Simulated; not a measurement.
# The 3-layer 2H-WS2 (2H stacking) between two gates

Aim: screening and gap of the neutral 3-layer 2H-WS2 (2H stacking) between oppositely charged gates.

Program: an electronic-structure code. Level of theory: plane-wave DFT, PBE-D3(BJ), built-in PAW, in the first sound run; inputs show where later runs differ. Results are calculated unless marked as measured.

Most raw output is cut from this account.

### 1. Set-up

The cell holds 9 atoms: 6 S and 3 W. Its edges and angles: a = 3.180 Å, b = 3.180 Å, c = 63.827 Å, α = 90.0°, β = 90.0°, γ = 120.0°. Regions: layer 1: 2H-WS2, 3 atoms (2 S and 1 W); layer 2: 2H-WS2, 3 atoms (2 S and 1 W); layer 3: 2H-WS2, 3 atoms (2 S and 1 W). Vacuum lies along c.

### 2. Relaxation

The starting cell is a guess, so the in-plane lattice and the atoms are relaxed first, with the slab cut off from its images along the normal.

input.yaml

```yaml
crystal:
  lattice:
    - [3.18, 0.0, 0.0]
    - [-1.59, 2.753960784, 0.0]
    - [0.0, 0.0, 63.8268607003]
  atoms:
    - { symbol: S, position: [0.3333333333, 0.6666666667, 0.3713170245] }
    - { symbol: W, position: [0.0, 0.0, 0.3985439647] }
    - { symbol: S, position: [0.3333333333, 0.6666666667, 0.4257709048] }
    - { symbol: S, position: [0.0, 0.0, 0.4727730599] }
    - { symbol: W, position: [0.3333333333, 0.6666666667, 0.5] }
    - { symbol: S, position: [0.0, 0.0, 0.5272269401] }
    - { symbol: S, position: [0.3333333333, 0.6666666667, 0.5742290952] }
    - { symbol: W, position: [0.0, 0.0, 0.6014560353] }
    - { symbol: S, position: [0.3333333333, 0.6666666667, 0.6286829755] }
  periodic: [true, true, false]
kpoints:
  mp_grid: { grid: [12, 12, 1] }
hamiltonian:
  xc: pbe
  dispersion: d3bj
scf:
  occupations: { method: fermi_dirac, width: 0.05 }
  convergence: { dr2_threshold: 1.0e-09 }
relax:
  f_tol: 0.004
  max_steps: 90
  cell: {}
output:
  write_potential: true
  write_density: true
  volumetric_format: npy
```

Launch:

```
$ dft run input.yaml --threads 4 --pin off --max-ram 6144MiB --backend cpu --events-out ev --progress --plain --runs-dir out
```

Elapsed: 3 min, on 4 threads of Arm Neoverse V1, shared host; peak memory 1.2 GiB.

Relaxation path:

```tsv
step	energy less that of the first step (eV)	largest force component (eV/Å)	volume (Å³)
1	0.0000	2.6844	558.97
2	-1.4029	0.6736	552.01
3	-1.4926	0.1587	549.02
4	-1.5192	0.0748	549.81
5	-1.5209	0.0078	550.67
6	-1.5211	0.0203	550.64
7	-1.5211	0.0006	550.54
8*	-1.5207	0.0006	550.54
```

Relaxation steps marked * repeat the geometry before them on a plane-wave basis chosen anew for their cell, so energy and pressure can jump there.

The run keeps the 12 symmetry operations that it works with, so distortions that break them were not tested.

```tsv
cell as run	before	after	change
a (Å)	3.180	3.156	-0.8 %
b (Å)	3.180	3.156	-0.8 %
```

The atoms that moved most (Å, along periodic axes as changes of fractional coordinates times the final cell, across vacuum about the mean position):

```tsv
atom	dx	dy	dz	length
S9	0.000	0.000	-0.557	0.557
S1	0.000	0.000	0.557	0.557
W2	0.000	0.000	0.396	0.396
W8	0.000	0.000	-0.396	0.396
S3	0.000	0.000	0.233	0.233
S7	0.000	0.000	-0.233	0.233
S4	0.000	0.000	0.164	0.164
S6	0.000	0.000	-0.164	0.164
```

The lattice constant a goes from 3.180 to 3.156 Å.

### 3. Gated layer, displacement field 0

The slab is cut off from its images along the normal. Two sheets of opposite charge stand for the gates, so the stack stays neutral in a displacement field; barriers ahead of the sheets keep electrons from leaking to them. The uncharged case sets the zero.

The cell differs from the one that the last finished run ended in (c 63.827 → 61.712 Å).

input.yaml

```yaml
crystal:
  lattice:
    - [3.1559230428, 0.0, 0.0]
    - [-1.5779615214, 2.7331095275, 0.0]
    - [0.0, 0.0, 61.7123057853]
  atoms:
    - { symbol: S, position: [0.3333333333, 0.6666666667, 0.3759379868] }
    - { symbol: W, position: [0.0, 0.0, 0.401488514] }
    - { symbol: S, position: [0.3333333333, 0.6666666667, 0.4270083684] }
    - { symbol: S, position: [0.0, 0.0, 0.4744900104] }
    - { symbol: W, position: [0.3333333333, 0.6666666667, 0.5] }
    - { symbol: S, position: [0.0, 0.0, 0.5255099896] }
    - { symbol: S, position: [0.3333333333, 0.6666666667, 0.5729916316] }
    - { symbol: W, position: [0.0, 0.0, 0.598511486] }
    - { symbol: S, position: [0.3333333333, 0.6666666667, 0.6240620132] }
  periodic: [true, true, false]
  symmetry: { detect: true }
kpoints:
  mp_grid: { grid: [30, 30, 1] }
  band_path:
    path: [[0, 0, 0], [0.5, 0, 0], [0.33333333, 0.33333333, 0], [0, 0, 0]]
    npoints: 16
hamiltonian:
  xc: pbe
  dispersion: d3bj
scf:
  occupations: { method: fermi_dirac, width: 0.05 }
  convergence: { dr2_threshold: 1.0e-10 }
output:
  forces: true
  eigenvalues: true
  dos: { projected: true, e_range: [-3, 3], de: 0.01 }
  write_potential: true
  write_density: true
  volumetric_format: npy
  elf: true
external_charges:
  - { charge: 0, barrier: 10, axis: 3, height: 41.012, sigma: 0.25 }
  - { charge: 0, barrier: 10, axis: 3, height: 20.7, sigma: 0.25 }
```

It took 2.8 min on 4 threads; peak memory 2 GiB.

Numbers from this step:

```yaml
gap_along_the_path: 1.136 eV
smallest_direct_gap_along_the_path: 1.855 eV
gap_the_smaller_of_path_and_mesh: 1.136 eV
potential_beyond_the_upper_barrier_and_gate_less_the_barrier_from_the_fermi_level: 4.401 eV
```

Running mean over a fixed 2.7 Å (it still follows the layers) of the planar mean; beyond a gate it holds the 10 eV model barrier. Electron's electrostatic potential energy less the Fermi level against z:

```tsv
z (Å)	electron's electrostatic potential energy less the Fermi level (eV)
5	14.4
6	14.4
7	14.4
8	14.4
9	14.4
10	14.4
11	14.4
12	14.4
13	14.4
14	14.4
15	14.4
16	14.4
17	14.4
18	14.4
19	14.3
20	11.4
21	7.79
22	0.0755
23	-5.17
24	-11.6
25	-12.0
26	-9.15
27	-2.80
28	-1.99
29	-4.78
30	-11.1
31	-12.1
32	-10.3
33	-3.15
34	-1.97
35	-4.17
36	-10.6
37	-11.9
38	-10.6
39	-3.01
40	2.40
41	9.25
42	12.5
43	14.4
44	14.4
45	14.4
46	14.4
47	14.4
48	14.4
49	14.4
50	14.4
51	14.4
52	14.4
53	14.4
54	14.4
55	14.4
56	14.4
57	14.4
```

The density of states has structure finer than the step of the table below, so its rows give means over 0.1 eV, whole bins alone (the curve runs from -3 to 1.63 eV). Peaks (eV: height): -2.85: 8.20, -2.62: 9.68, -2.05: 8.82, -1.96: 12.8, 1.41: 9.40, 1.51: 12.9, 1.60: 13.7.

Density of states against energy, zero at the Fermi level of the run, which the smearing sets inside the gap; means over each step:

```tsv
energy (eV)	density of states (states/eV a cell)
-2.9	7.72
-2.8	7.29
-2.7	7.01
-2.6	7.69
-2.5	5.81
-2.4	3.95
-2.3	2.61
-2.2	4.30
-2.1	7.47
-2.0	10.0
-1.9	8.60
-1.8	6.65
-1.7	5.62
-1.6	4.90
-1.5	4.58
-1.4	2.64
-1.3	2.17
-1.2	1.70
-1.1	1.19
-1.0	0.742
-0.9	0.512
-0.8	0.243
-0.7	0.241
-0.6	0.247
-0.5	0.0423
-0.4	0
-0.3	0
-0.2	0
-0.1	0
0.0	0
0.1	0
0.2	0
0.3	0
0.4	0
0.5	0
0.6	0.385
0.7	1.34
0.8	1.51
0.9	2.77
1.0	4.69
1.1	4.72
1.2	5.44
1.3	7.11
1.4	7.67
1.5	9.81
```

Projected DOS per atom over height of the atomic layer and energy from the Fermi level. Layers: S W S S W S S W S from below.

Ten even steps from '0' (0.00 states/eV) to '9' (2.32 states/eV), each cell a mean:
```
392292293
161161161
141040141
020030020
000010000
000000000
000000000
000000000
000000000
000000000
000000000
000000000
000000000
010010010
030030030
141141141
161161161
262272262
111111111
313212313
414414414
424424424
```
Columns: height of the atomic layer (Å) from 23.2 to 38.5 (not evenly spaced); rows upwards: energy from the Fermi level (eV) from -2.98 to 1.62.

Electronic bands along the path, in eV, zero at the Fermi level of the run, which the smearing sets inside the gap:

```tsv
point	band 36	band 37	band 38	band 39	band 40	band 41	band 42	band 43
Γ	-2.42	-1.48	-0.89	-0.52	1.83	1.83	1.84	1.84
halfway	-2.48	-2.05	-1.97	-1.94	0.99	1.28	1.39	1.49
M	-2.23	-2.14	-2.04	-1.99	1.86	1.88	1.90	2.18
halfway	-3.12	-1.64	-1.52	-1.43	1.51	1.55	1.59	2.26
K	-3.42	-1.18	-1.10	-1.01	0.84	0.85	0.85	1.69
halfway	-2.37	-1.99	-1.96	-1.96	0.61	0.92	1.25	1.64
Γ	-2.42	-1.48	-0.89	-0.52	1.83	1.83	1.84	1.84
```

Force by atom:

```tsv
atom	x (eV/Å)	y (eV/Å)	z (eV/Å)	size
S1	0.0000	0.0000	0.0785	0.0785
W2	0.0000	0.0000	0.0139	0.0139
S3	0.0000	0.0000	-0.0004	0.0004
S4	0.0000	0.0000	0.0007	0.0007
W5	0.0000	0.0000	0.0000	0.0000
S6	0.0000	0.0000	-0.0007	0.0007
S7	0.0000	0.0000	0.0004	0.0004
W8	0.0000	0.0000	-0.0139	0.0139
S9	0.0000	0.0000	-0.0785	0.0785
```

ELF in the ca plane at fractional y = 0.667, with atoms of S and W within 0.2 Å of it. It is the smooth field of the valence electrons, not physical close to the nuclei.

Ten even steps from '0' (0.00) to '9' (0.94), each cell a mean:
```
00000000000000000123321232123310026777643235
00000000000000000012221232122210026887743336
00000000000000013577763222367764014677522224
00000000000000258998887323688898301244236752
00000000000001479994157424751499600012265364
00000000000001479994157424751399600012374265
00000000000000268998787323787898400234246763
00000000000000024678874222478875103566523323
```
Columns run along c (16.0 Å, from fractional 0.26 to 0.52 of the cell), rows up along a (3.2 Å). Atoms in or near the plane, at fractional coordinates: S at (0.38, 0.33), S at (0.43, 0.33), W at (0.50, 0.33).

Electrostatic potential energy in the ca plane at fractional y = 0.667, with atoms of S and W within 0.2 Å of it. With pseudopotentials it is smooth inside the atoms' cores, unlike the true potential.

Values in eV, 5 rows by 16 columns, each cell a mean:
```
 10  10  10  10   8   0  -1  -4 -19 -15  -4  -1  -4 -12  -7  -7
 10  10  10  10   8   0  -3 -10 -13 -12 -10  -2  -2  -8 -14 -14
 10  10  10  10   8   0 -16 -37 -10 -14 -38 -10  -1  -5 -38 -38
 10  10  10  10   8   0 -20 -39 -11 -17 -40 -13  -1  -6 -42 -42
 10  10  10  10   8   0  -7 -19 -11 -11 -20  -4  -2  -6 -23 -23
```
Columns run along c (16.0 Å, from fractional 0.26 to 0.52 of the cell; values clipped at the 3rd and 97th percentile), rows up along a (3.2 Å). Atoms in or near the plane, at fractional coordinates: S at (0.38, 0.33), S at (0.43, 0.33), W at (0.50, 0.33).

Valence density in the ca plane at fractional y = 0.667, with atoms of S and W within 0.2 Å of it. It is the smooth field of the valence electrons, not physical close to the nuclei.

Ten steps, logarithmic in the rise over the least value, from '0' (0.0 e/Å³) to '9' (5.0 e/Å³), each cell a mean:
```
00000000000000000123344565443321113455544444
00000000000000000123334565433321113455544444
00000000000000001234554455455432112344445554
00000000000000002456665444566654211234578985
00000000000000012566566434665665311223589997
00000000000000013566566434665665311223599997
00000000000000002466665444566664211234579986
00000000000000001245554454555542112344456654
```
Columns run along c (16.0 Å, from fractional 0.26 to 0.52 of the cell), rows up along a (3.2 Å). Atoms in or near the plane, at fractional coordinates: S at (0.38, 0.33), S at (0.43, 0.33), W at (0.50, 0.33).

The gap, the smaller of path and mesh, is 1.136 eV.

### 4. Gated layer, displacement field 1.81 V/nm

Edit input.yaml of step 3 so:

```diff
@@ -31,3 +31,2 @@
   eigenvalues: true
-  dos: { projected: true, e_range: [-3, 3], de: 0.01 }
   write_potential: true
@@ -35,5 +34,6 @@
   volumetric_format: npy
-  elf: true
 external_charges:
   - { charge: 0, barrier: 10, axis: 3, height: 41.012, sigma: 0.25 }
+  - { charge: -0.008625, axis: 3, height: 42.512, sigma: 0.33 }
   - { charge: 0, barrier: 10, axis: 3, height: 20.7, sigma: 0.25 }
+  - { charge: 0.008625, axis: 3, height: 19.2, sigma: 0.33 }
```

Wall time 3.3 min (4 threads); peak memory 1.9 GiB; 12 min of CPU time.

Numbers from this step:

```
gap along the path                                                                  : 1.068 eV
smallest direct gap along the path                                                  : 1.591 eV
gap, the smaller of path and mesh                                                   : 1.068 eV
potential beyond the upper barrier and gate, less the barrier, from the Fermi level : 5.138 eV
```

The electronic bands at the labelled points (eV, zero at the Fermi level of the run, which the smearing sets inside the gap):

```tsv
point	band 36	band 37	band 38	band 39	band 40	band 41	band 42	band 43
Γ	-2.41	-1.49	-0.88	-0.49	1.69	1.69	1.79	1.79
halfway	-2.43	-2.15	-1.99	-1.81	0.95	1.30	1.31	1.49
M	-2.23	-2.11	-2.06	-1.86	1.72	1.88	2.06	2.10
halfway	-3.05	-1.72	-1.53	-1.32	1.39	1.55	1.73	2.22
K	-3.31	-1.27	-1.10	-0.90	0.69	0.85	1.03	1.67
halfway	-2.27	-2.13	-1.97	-1.79	0.58	0.93	1.28	1.57
Γ	-2.41	-1.49	-0.88	-0.49	1.69	1.69	1.79	1.79
```

Force by atom:

```tsv
atom	x (eV/Å)	y (eV/Å)	z (eV/Å)	size
S1	0.0000	0.0000	0.0850	0.0850
W2	0.0000	0.0000	0.0038	0.0038
S3	0.0000	0.0000	0.0069	0.0069
S4	0.0000	0.0000	0.0068	0.0068
W5	0.0000	0.0000	-0.0136	0.0136
S6	0.0000	0.0000	0.0069	0.0069
S7	0.0000	0.0000	0.0062	0.0062
W8	0.0000	0.0000	-0.0238	0.0238
S9	0.0000	0.0000	-0.0706	0.0706
```

The gap, the smaller of path and mesh, is 1.068 eV.

### 5. Gated layer, displacement field -1.81 V/nm

Edit input.yaml of step 4 so:

```diff
@@ -36,4 +36,4 @@
   - { charge: 0, barrier: 10, axis: 3, height: 41.012, sigma: 0.25 }
-  - { charge: -0.008625, axis: 3, height: 42.512, sigma: 0.33 }
+  - { charge: 0.008625, axis: 3, height: 42.512, sigma: 0.33 }
   - { charge: 0, barrier: 10, axis: 3, height: 20.7, sigma: 0.25 }
-  - { charge: 0.008625, axis: 3, height: 19.2, sigma: 0.33 }
+  - { charge: -0.008625, axis: 3, height: 19.2, sigma: 0.33 }
```

Wall time 3.3 min (4 threads); peak memory 1.9 GiB; 12 min of CPU time.

The gap, the smaller of path and mesh, is 1.068 eV.

### 6. Gated layer, displacement field 3.62 V/nm

Edit input.yaml of step 5 so:

```diff
@@ -36,4 +36,4 @@
   - { charge: 0, barrier: 10, axis: 3, height: 41.012, sigma: 0.25 }
-  - { charge: 0.008625, axis: 3, height: 42.512, sigma: 0.33 }
+  - { charge: -0.017251, axis: 3, height: 42.512, sigma: 0.33 }
   - { charge: 0, barrier: 10, axis: 3, height: 20.7, sigma: 0.25 }
-  - { charge: -0.008625, axis: 3, height: 19.2, sigma: 0.33 }
+  - { charge: 0.017251, axis: 3, height: 19.2, sigma: 0.33 }
```

It took 3.3 min on 4 threads; peak memory 1.9 GiB.

The gap, the smaller of path and mesh, is 0.896 eV.

### 7. Gated layer, displacement field -3.62 V/nm

Edit input.yaml of step 6 so:

```diff
@@ -31,2 +31,3 @@
   eigenvalues: true
+  dos: { projected: true, e_range: [-3, 3], de: 0.01 }
   write_potential: true
@@ -34,6 +35,7 @@
   volumetric_format: npy
+  elf: true
 external_charges:
   - { charge: 0, barrier: 10, axis: 3, height: 41.012, sigma: 0.25 }
-  - { charge: -0.017251, axis: 3, height: 42.512, sigma: 0.33 }
+  - { charge: 0.017251, axis: 3, height: 42.512, sigma: 0.33 }
   - { charge: 0, barrier: 10, axis: 3, height: 20.7, sigma: 0.25 }
-  - { charge: 0.017251, axis: 3, height: 19.2, sigma: 0.33 }
+  - { charge: -0.017251, axis: 3, height: 19.2, sigma: 0.33 }
```

The job ended after 3.1 min (4 threads; peak memory 2 GiB; 12 min of CPU time).

The density of states has structure finer than the step of the table below, so its rows give means over 0.2 eV, whole bins alone (the curve runs from -3 to 1.84 eV). Peaks (eV: height): -2.94: 11.2, -2.77: 11.7, -2.40: 9.35, -1.96: 9.22, 1.30: 10.3, 1.54: 12.0, 1.78: 14.8.

The density of states by energy, zero at the Fermi level of the run, which the smearing sets inside the gap; means over each step:

energy (eV), density of states (states/eV a cell) and a bar:
```
     -2.8        9.0 ############################
     -2.6        5.6 #################
     -2.4        6.5 ####################
     -2.2        5.7 ##################
     -2.0        6.9 #####################
     -1.8        5.0 ###############
     -1.6        6.1 ###################
     -1.4        3.2 ##########
     -1.2        2.2 #######
     -1.0        1.3 ####
     -0.8        0.6 ##
     -0.6        0.3 #
     -0.4        0.1 
     -0.2        0.0 
      0.0        0.0 
      0.2        0.0 
      0.4        0.0 
      0.6        1.6 #####
      0.8        2.6 ########
      1.0        3.9 ############
      1.2        5.7 ##################
      1.4        8.7 ###########################
      1.6        9.7 ##############################
```

The gap, the smaller of path and mesh, is 0.896 eV.

### 8. Gated layer, displacement field 5.43 V/nm

Edit input.yaml of step 7 so:

```diff
@@ -38,4 +38,4 @@
   - { charge: 0, barrier: 10, axis: 3, height: 41.012, sigma: 0.25 }
-  - { charge: 0.017251, axis: 3, height: 42.512, sigma: 0.33 }
+  - { charge: -0.025876, axis: 3, height: 42.512, sigma: 0.33 }
   - { charge: 0, barrier: 10, axis: 3, height: 20.7, sigma: 0.25 }
-  - { charge: -0.017251, axis: 3, height: 19.2, sigma: 0.33 }
+  - { charge: 0.025876, axis: 3, height: 19.2, sigma: 0.33 }
```

Elapsed: 3.1 min, on 4 threads; peak memory 2 GiB; 12 min of CPU time.

The gap, the smaller of path and mesh, is 0.666 eV.

(Continued in part 2 of 2.)

[Logs are printed without paths, hosts, clocks, repeated set-up lines and the standing remarks that a program may print on its own settings, such as how far it seeks lower states.]

[Hosts, paths, dates, database ids (printed as entryN), source tags and the programs' standing remarks are cut or masked in the printed files.]

[Maps of the electrostatic potential energy from the program leave out the sawtooth potential of an applied field or a dipole correction, so their vacuum need not be flat; planar profiles and work functions include it.]

[The density of states shown here was stored with 400 of the rows of the run's finer table, so its peaks can read low, often by over a quarter, or be missed, and its means over a window can be off by a tenth or more.]
